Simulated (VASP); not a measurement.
# PbSe: energy along a vibration (SMASS = -2)

PbSe, R3m (no. 160), 2 atoms in the cell. R2SCAN, energy along a line of displacements; PAW potentials Pb_d, Se (PBE set).

Mode: optical mode at Gamma along [111]; Step along the mode (Å): 0.01.

## Input

INCAR:
```
METAGGA = R2SCAN
LMIXTAU = T
PREC = Accurate
ENCUT = 360
EDIFF = 1E-8
ALGO = Normal
LREAL = F
LASPH = T
ISMEAR = 0
SIGMA = 0.03
ISYM = 0
LWAVE = F
LCHARG = F
IBRION = 0
SMASS = -2
POTIM = 1
NSW = 9
NELMIN = 4
KPAR = 2
```

KPOINTS:
```
Automatic mesh
0
Gamma
  6 6 6
  0 0 0
```

POSCAR:
```
PbSe
1.0
    3.7843220000      0.0000000000      0.0000000000
    0.0000000000      3.7843220000      0.0000000000
    0.0000000000      0.0000000000      3.7843220000
Pb Se
1 1
Direct
   -0.0016840435     -0.0016840435     -0.0016840435
    0.5044185056      0.5044185056      0.5044185056

    0.0015932407   0.0015932407   0.0015932407
   -0.0041802620  -0.0041802620  -0.0041802620
```

Commands:
```
cat potpaw_PBE.64/Pb_d/POTCAR potpaw_PBE.64/Se/POTCAR > POTCAR
mpirun -np 2 vasp_std > vasp.out
```

## Result

- Harmonic frequency (THz, negative if unstable): -2.61
- Force constant (eV/Å²): -1.59
- Cubic term (eV/Å³): 0.0
- Quartic term (eV/Å⁴): 7

Energy along the mode:

| Displacement (Å) | Energy (meV) |
|---|---|
| -0.040 | 0.000 |
| -0.030 | 0.545 |
| -0.020 | 0.938 |
| -0.010 | 1.176 |
| 0.000 | 1.255 |
| 0.010 | 1.176 |
| 0.020 | 0.938 |
| 0.030 | 0.545 |
| 0.040 | 0.000 |

OSZICAR:
```
N       E                     dE             d eps       ncg     rms          rms(c)
DAV:   1     0.738225286400E+02    0.73823E+02   -0.81581E+03  3188   0.116E+03
DAV:   2    -0.656860922847E+02   -0.13951E+03   -0.13664E+03  3334   0.322E+02
DAV:   3    -0.760357870108E+02   -0.10350E+02   -0.10020E+02  4126   0.926E+01
DAV:   4    -0.762310490769E+02   -0.19526E+00   -0.19517E+00  3554   0.153E+01
DAV:   5    -0.762373498470E+02   -0.63008E-02   -0.63007E-02  4434   0.254E+00    0.307E+00
DAV:   6    -0.712457426982E+02    0.49916E+01   -0.30711E+00  3844   0.316E+01    0.221E+00
DAV:   7    -0.713195973017E+02   -0.73855E-01   -0.63891E-01  3160   0.103E+01    0.128E+00
DAV:   8    -0.713744223768E+02   -0.54825E-01   -0.92886E-01  3214   0.591E+00    0.116E+00
DAV:   9    -0.713000196145E+02    0.74403E-01   -0.14870E-01  3298   0.280E+00    0.511E-01
DAV:  10    -0.713962764637E+02   -0.96257E-01   -0.12110E-01  3136   0.304E+00    0.177E-01
DAV:  11    -0.713953071825E+02    0.96928E-03   -0.38639E-02  3208   0.176E+00    0.176E-01
DAV:  12    -0.713928916575E+02    0.24155E-02   -0.72228E-04  4384   0.297E-01    0.204E-01
[... left out ...]
[... last step whole ...]
       N       E                     dE             d eps       ncg     rms          rms(c)
DAV:   1    -0.714034533939E+02   -0.54088E-03   -0.91542E-03  6136   0.569E-01    0.906E-04
DAV:   2    -0.714034561419E+02   -0.27480E-05   -0.30718E-06  3244   0.179E-02    0.860E-04
DAV:   3    -0.714034572545E+02   -0.11125E-05   -0.41506E-07  3196   0.650E-03    0.384E-04
DAV:   4    -0.714034572707E+02   -0.16205E-07   -0.11790E-08  2428   0.109E-03    0.278E-04
DAV:   5    -0.714034573145E+02   -0.43841E-07   -0.11009E-08  1838   0.116E-03    0.153E-04
DAV:   6    -0.714034573243E+02   -0.97843E-08   -0.57052E-09  1628   0.766E-04
      9 T=  2292. E= -.71107181E+02 F= -.71403457E+02 E0= -.71403160E+02  EK= 0.29628E+00 SP= 0.00E+00 SK= 0.00E+00
```

Limits: NELMIN = 4 forces that many electronic steps, so a loose EDIFF looks better here than it is.

VASP 6.6.1 took 235 s on 2 cores (Intel Xeon Platinum 8259CL @ 2.50GHz (Skylake/Cascade Lake)), a shared host.
